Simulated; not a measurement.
Two free-standing sheets computed with an electronic-structure code: TiO2 (1T monolayer, relaxed with r2SCAN, a = 2.973 Å); ZnF2 (1T monolayer, relaxed with r2SCAN, a = 3.117 Å). Levels count from the vacuum; they are Kohn-Sham or hybrid levels of free sheets, without interface dipoles, strain from stacking or quasiparticle shifts. Simulated, non-magnetic, generated structures, which need not be known phases.

```tsv
level	TiO2 valence top (eV)	TiO2 conduction bottom (eV)	ZnF2 valence top (eV)	ZnF2 conduction bottom (eV)
PBE	-8.28	-5.50	-8.87	-4.21
r2SCAN	-8.68	-5.54	-9.32	-3.91
HSE06	-9.43	-5.08	-10.71	-3.54
PBE0	-9.83	-4.72	-11.12	-3.19
```

Question: Work out the band offsets of the pair with HSE06.

Answer: Valence offset: -9.43 − (-10.71) = 1.28 eV, with TiO2 on top. Conduction offset: |-5.08 − (-3.54)| = 1.54 eV, with TiO2 lower.

Question: Which type of alignment is that, and where do carriers collect?

Answer: Type I: both edges of TiO2 lie inside the gap of ZnF2, so electrons and holes collect in TiO2. All levels in the table give this type.

Question: What is the lattice mismatch?

Answer: (3.117 − 2.973)/2.973 = +4.8 %, so a stack forms a moiré pattern or strains both layers.

Question: Do the edges of ZnF2 straddle the water redox levels at pH 0, −4.44 and −5.67 eV?

Answer: The conduction bottom, -3.54 eV, lies 0.90 eV above H⁺/H₂, and the valence top, -10.71 eV, 5.04 eV below O₂/H₂O: yes, before overpotentials and solvation.

Where an edge lies off the special points, it is a point of the mesh or the k point where a search put PBE's edge or least direct gap, reused for the other functionals, whose own edges may lie a little apart; PBE's own value is read along its path and can be a few hundredths of an eV high.

The meshes of the hybrids are coarse, so their gaps aren't converged to the digits shown.

Run times: 12 timed runs behind this (inputs of 3 atoms) took 3.4 to 22 s of wall time each (median 15 s), on 2 threads of AMD EPYC 7R13 (Zen 3), plus one NVIDIA H100 GPU for 8 of the runs. For example: PBE band structure (2 runs), 3.4 to 3.7 s each on 2 threads; HSE06 single point (2 runs), 21 to 22 s each on one NVIDIA H100 GPU, with 2 threads. This isn't a like-for-like benchmark. The hosts were shared with other jobs. The program was a development build.
